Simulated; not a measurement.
A trial cell of Si3B2C2, before relaxation:

```cif
data_structure
_symmetry_space_group_name_H-M 'Immm'
_symmetry_Int_Tables_number 71
_cell_length_a 3.2800
_cell_length_b 3.4400
_cell_length_c 14.6500
_cell_angle_alpha 90.000
_cell_angle_beta 90.000
_cell_angle_gamma 90.000
_cell_volume 165.30
loop_
_atom_site_label
_atom_site_type_symbol
_atom_site_symmetry_multiplicity
_atom_site_Wyckoff_symbol
_atom_site_fract_x
_atom_site_fract_y
_atom_site_fract_z
_atom_site_occupancy
Si1 Si 4 i 0.00000 0.00000 0.82000 1
Si2 Si 2 b 0.50000 0.00000 0.00000 1
B1 B 4 j 0.00000 0.50000 0.94400 1
C1 C 4 i 0.50000 0.50000 0.87500 1
```

Theory: DFT PBE, scalar-relativistic, plane waves, PAW. Cutoff 420 eV, Gaussian smearing, Γ-centred meshes. Cell and atoms relax first on a coarse mesh, the cell is then made exact in the group found at 0.06 to 0.08 Å, and last on a converged mesh; the steps can't lower the symmetry of their start. No spin polarisation.

A guess keeps its type if space group and coordination stay and the shape of the cell changes little (axis ratios within about 15 %, angles within 6°); the volume may change.

Question: Will the relaxed cell still be of the starting type?

Answer: It doesn't keep its type. The symmetry stays Immm (No. 71). The volume per atom shrinks by 2.6 %, from 11.8 to 11.5 Å³. The shortest distance goes from 1.64 Å (B–B) to 1.56 Å (B–C). Counting neighbours within 15 % of an atom's shortest distance, the start has B 1, C 2, Si 7/12 and the end B 3, C 2, Si 1/14. In detail, at the end Si on a site of symmetry mm2 has 1 C at 1.88 Å and 4 Si at 2.49 Å; B has 2 C at 1.56 Å, 1 B at 1.71 Å and 4 Si at 2.48 Å; C has 2 B at 1.56 Å, 1 Si at 1.88 Å and 2 Si at 2.44 Å; 1 more site not described.

```
CELL_PARAMETERS angstrom
-1.39035 1.86770 7.74711
1.39035 -1.86770 7.74711
1.39035 1.86770 -7.74711
ATOMIC_POSITIONS crystal
Si 0.72192 0.72192 0.00000
Si 0.27808 0.27808 0.00000
Si 0.00000 0.50000 0.50000
B 0.44477 0.94477 0.50000
B 0.55523 0.05523 0.50000
C 0.39913 0.39913 0.00000
C 0.60087 0.60087 0.00000
```

The last run used a 14×14×14 mesh for its 7-atom cell and Gaussian smearing of 0.10 eV. A structure relaxed within its symmetry needn't be a true minimum. Another cell of the same search, in I-4m2, lies 0.37 eV/atom lower, so this cell isn't the stable form at this level.

In counts of neighbours, a slash parts the counts of unlike sites.

Run times: 6 of the runs behind this (inputs of 7 to 14 atoms; 1 unconverged or failed) lasted 48 s to 7.3 min of wall time each (median 96 s), on 1 to 4 threads of Intel Xeon Platinum 8259CL (Skylake/Cascade Lake). Among them: PBE single point (2 runs, 7 atoms), 48 to 60 s each on one thread; PBE cell relaxation (3 runs, 7 to 14 atoms), 90 s to 7.3 min each on 1 to 4 threads. Launch command of the longest: `dft run input.yaml --threads 1 --pin off --max-ram 2560MiB --backend cpu --events-out ev --progress --plain --runs-dir out`. Each time covers all that its run computed. The hosts were shared with other jobs. The program was a development build.
